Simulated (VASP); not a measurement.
# HBr (P1) in VASP: single point with r2SCAN

Aim: the single point of HBr with r2SCAN.

Everything below comes from runs of VASP 6.6.1. Logs are shortened: lines on timing, memory, paths and dates and some standing lists are left out, and cuts for length are marked.

### 1 The structure

The typed cell holds 4 atoms: a = 3.985 Å, b = 4.255 Å, c = 5.697 Å, α = 92.33°, β = 89.28°, γ = 89.36°.

The cell was built by a generator and needn't be a form met in nature.

### 2 Single point, r2SCAN

Input file POSCAR:

```
HBr
1.0
   -2.8010503300      0.0255526300      2.8338341300
    2.9916105000     -0.0840672700      3.0243953100
   -0.1096188800      5.6952350000     -0.0585146400
H Br
2 2
Direct
    0.9802650000      0.9834370000      0.0266060000
    0.5199830000      0.5177500000      0.5163820000
    0.9700670000      0.9875110000      0.5170620000
    0.4774500000      0.5044030000      0.0056970000
```

Input file INCAR.step1:

```
SYSTEM = HBr
PREC = Accurate
ENCUT = 520
ISMEAR = 1
SIGMA = 0.0713
LREAL = .False.
LASPH = .True.
NELM = 100
NBANDS = 16
GGA = PE
ALGO = Normal
EDIFF = 1E-4
LWAVE = .True.
LCHARG = .False.
```

Input file INCAR.step2:

```
SYSTEM = HBr
PREC = Accurate
ENCUT = 520
EDIFF = 1E-6
ISMEAR = 1
SIGMA = 0.0713
LREAL = .False.
LASPH = .True.
NELM = 100
ALGO = Normal
ISIF = 2
LWAVE = .False.
LCHARG = .False.
METAGGA = R2SCAN
LMIXTAU = .True.
NBANDS = 16
ISTART = 1
```

Input file KPOINTS:

```
regular mesh
0
Gamma
  5 4 3
  0 0 0
```

Potentials or basis: VASP PAW PBE potentials, release 64 (H, Br).

The run is started by

```
$ cat potpaw_PBE.64/H/POTCAR potpaw_PBE.64/Br/POTCAR > POTCAR
$ cp INCAR.step1 INCAR
$ mpirun -np 1 vasp_std > vasp.out
$ cp INCAR.step2 INCAR
$ mpirun -np 1 vasp_std > vasp.out
```

OUTCAR:

```text
SYSTEM = HBr
   PREC = Accurate
   ENCUT = 520
   EDIFF = 1E-6
   ISMEAR = 1
   LREAL = .False.
   LASPH = .True.
   NELM = 100
   ISIF = 2
   METAGGA = R2SCAN
   ISTART = 1

 ion  position               nearest neighbor table
   1  0.980  0.983  0.027-
   2  0.520  0.518  0.516-
   3  0.970  0.988  0.517-
   4  0.477  0.504  0.006-

  LATTYP: Found a triclinic cell.
 ALAT       =     5.8616200246
 B/A-ratio  =     0.6797803959
 C/A-ratio  =     1.7795030505
 COS(alpha) =     0.0021874094
 COS(beta)  =     0.6097710250
 COS(gamma) =     0.6878653653

  Lattice vectors:

 A1 = (   0.1905601700,  -0.0585146400,   5.8582294400)
 A2 = (  -2.8010503300,   0.0255526300,   2.8338341300)
 A3 = (   6.0928398800,  -5.8633695400,   6.1073052600)

Analysis of symmetry for initial positions (statically):
=====================================================================
 Subroutine PRICEL returns:
 Original cell was already a primitive cell.

 Routine SETGRP: Setting up the symmetry group for a
 triclinic supercell.

 Subroutine GETGRP returns: Found  1 space group operations
 (whereof  1 operations were pure point group operations)
 out of a pool of  2 trial point group operations.

The static configuration has the point symmetry C_1 .

Analysis of symmetry for dynamics (positions and initial velocities):
=====================================================================
 Subroutine PRICEL returns:
 Original cell was already a primitive cell.

 Routine SETGRP: Setting up the symmetry group for a
 triclinic supercell.

 Subroutine GETGRP returns: Found  1 space group operations
 (whereof  1 operations were pure point group operations)
 out of a pool of  2 trial point group operations.

The dynamic configuration has the point symmetry C_1 .

 Subroutine INISYM returns: Found  1 space group operations
 (whereof  1 operations are pure point group operations),
 and found     1 'primitive' translations

----------------------------------------------------------------------------------------

                                     Primitive cell

  volume of cell :      96.4859

[... 91 lines left out ...]
   NELM   =    100;   NELMIN=  2; NELMDL=  0     # of ELM steps
   EDIFF  = 0.1E-05   stopping-criterion for ELM
   LREAL  =      F    real-space projection
   EDIFFG = 0.1E-04   stopping-criterion for IOM
   NSW    =      0    number of steps for IOM
   IBRION =     -1    ionic relax: 0-MD 1-quasi-New 2-CG
   NFREE  =      0    steps in history (QN), initial steepest desc. (CG)
   ISIF   =      2    stress and relaxation
   ISYM   =      2    0-nonsym 1-usesym 2-fastsym
   POTIM  = 0.5000    time-step for ionic-motion
   TEBEG  =    0.0;   TEEND  =   0.0 temperature during run
   PSTRESS=    0.0 pullay stress
   NELECT =      16.0000    total number of electrons
   NUPDOWN=      -1.0000    fix difference up-down
   EMIN   =  10.00;   EMAX   =-10.00  energy-range for DOS
   EFERMI =   0.00;   METHOD = LEGACY
   ISMEAR =     1;   SIGMA  =   0.07  broadening in eV -4-tet -1-fermi 0-gaus
   EFERMI_NEDOS =   21; number of points for ismear=-14 and -15
   IALGO  =     38    algorithm
   IMIX   =      4    mixing-type and parameters
     AMIX     =   0.40;   BMIX     =  1.00
     AMIX_MAG =   1.60;   BMIX_MAG =  1.00
  volume/ion in A,a.u.               =      24.12       162.78
  Fermi-wavevector in a.u.,A,eV,Ry     =   0.899415  1.699649 11.006405  0.808948
  Thomas-Fermi vector in A             =   2.022246
   LORBIT       =      0    0 simple, 1 ext, 2 COOP (PROOUT), +10 PAW based schemes
   METAGGA = R2SCAN    functional components
   LHFCALC =     F    Hartree Fock is set to
   AEXX    =    0.0000 exact exchange contribution
   IVDW    =     0    specifies the selected vdW correction
   LEPSILON=     F    determine dielectric tensor
   LRPA    =     F    only Hartree local field effects (RPA)
 non-spin polarized calculation
 Methfessel and Paxton  Order N= 1 SIGMA  =   0.07
  energy-cutoff  :      520.00
  volume of cell :       96.49
 maximum number of plane-waves:      2616
 NGX is ok and might be reduce to    30
   NGX = 15   NGY = 15   NGZ = 21

 number of electron      16.0000000 magnetization

 Free energy of the ion-electron system (eV)
  ---------------------------------------------------
  ext. energy  EPLUGINS =         0.00000000
  ---------------------------------------------------
  free energy    TOTEN  =       -28.26384847 eV

  energy without entropy =      -28.26389617  energy(sigma->0) =      -28.26386437

 E-fermi :  -2.3605     XC(G=0):  -7.8860

 val. band max:       -2.4239056508   @ k =   0.0000  -0.2500   0.3333
 cond. band min:      -2.3597247467   @ k =   0.4000   0.5000  -0.0000
 fundamental gap:      0.0641809041
 Fermi energy:        -2.3604895468

 k-point     1 :       0.0000    0.0000    0.0000
  band No.  band energies     occupation
      1     -16.1747      2.00000
      2     -15.7183      2.00000
      3      -4.3071      2.00000
      4      -3.4202      2.00000
      5      -3.1724      2.00000
      6      -2.8234      2.00000
[... 433 lines left out ...]
      3      -4.6392      2.00000
      4      -4.4787      2.00000
      5      -3.9073      2.00000
      6      -3.6770      2.00000
[... 8 lines left out ...]
     15       9.7110      0.00000
     16       9.8506      0.00000

 [... further k-points ...]

------------------------ aborting loop because EDIFF is reached ----------------------------------------

  FORCE on cell =-STRESS in cart. coord.  units (eV):
  Direction    XX          YY          ZZ          XY          YZ          ZX
  --------------------------------------------------------------------------------------
  -------------------------------------------------------------------------------------
  Total       -4.3553976     -5.4031037     -4.6575021      0.2838033      0.1587433     -0.5177654
  in kB      -72.3227211    -89.7202046    -77.3392609      4.7126415      2.6359817     -8.5976550
  external PRESSURE =     -79.7940622 kB  Pullay stress =       0.0000000 kB

 VOLUME and BASIS-vectors are now :
 -----------------------------------------------------------------------------
  energy-cutoff  :      520.00
  volume of cell :       96.49
      direct lattice vectors                 reciprocal lattice vectors
    -2.801050330  0.025552630  2.833834130    -0.178468893 -0.001621770  0.176489189
     2.991610500 -0.084067270  3.024395310     0.167287188  0.004918277  0.165307543
    -0.109618880  5.695235000 -0.058514640     0.003270054  0.175665255  0.001648253

 POSITION                                       TOTAL-FORCE (eV/Angst)
 -----------------------------------------------------------------------------------
      0.19337      0.09390      5.75065        -0.280813      0.214970     -0.178469
      0.03580      2.91068      3.00921        -0.099468      0.269982      0.708362
      0.18036      2.88656      5.70538         0.117541     -0.292903     -0.681782
      0.17099      0.00224      2.87819         0.262740     -0.192049      0.151890
 -----------------------------------------------------------------------------------
    total drift:                               -0.000265     -0.000483     -0.000176

  FREE ENERGIE OF THE ION-ELECTRON SYSTEM (eV)
  ---------------------------------------------------
  free  energy   TOTEN  =       -28.2638484694 eV

  energy  without entropy=      -28.2638961747  energy(sigma->0) =      -28.26386437
```

Wall time 90 s (1 thread of Intel Xeon Platinum 8488C (Sapphire Rapids), shared host); peak memory 0.21 GiB.

Results:

* Free energy: -28.2638 eV
* Pressure: -8.0 GPa
* Largest force: 0.765 eV/Å
* Band gap on the k mesh: none (metal or under the smearing width)

Forces in eV/Å, atoms in the order of the input:
```
H   -0.281  0.215 -0.178
H   -0.099  0.270  0.708
Br   0.118 -0.293 -0.682
Br   0.263 -0.192  0.152
```

Stress tensor (GPa, compression positive):
```
-7.23  0.47 -0.86
 0.47 -8.97  0.26
-0.86  0.26 -7.73
```

Caveat: the k mesh is coarse (spacing up to 0.37 Å⁻¹), so the values aren't converged; the PAW data sets were made with another functional, which shifts forces and pressure a little.
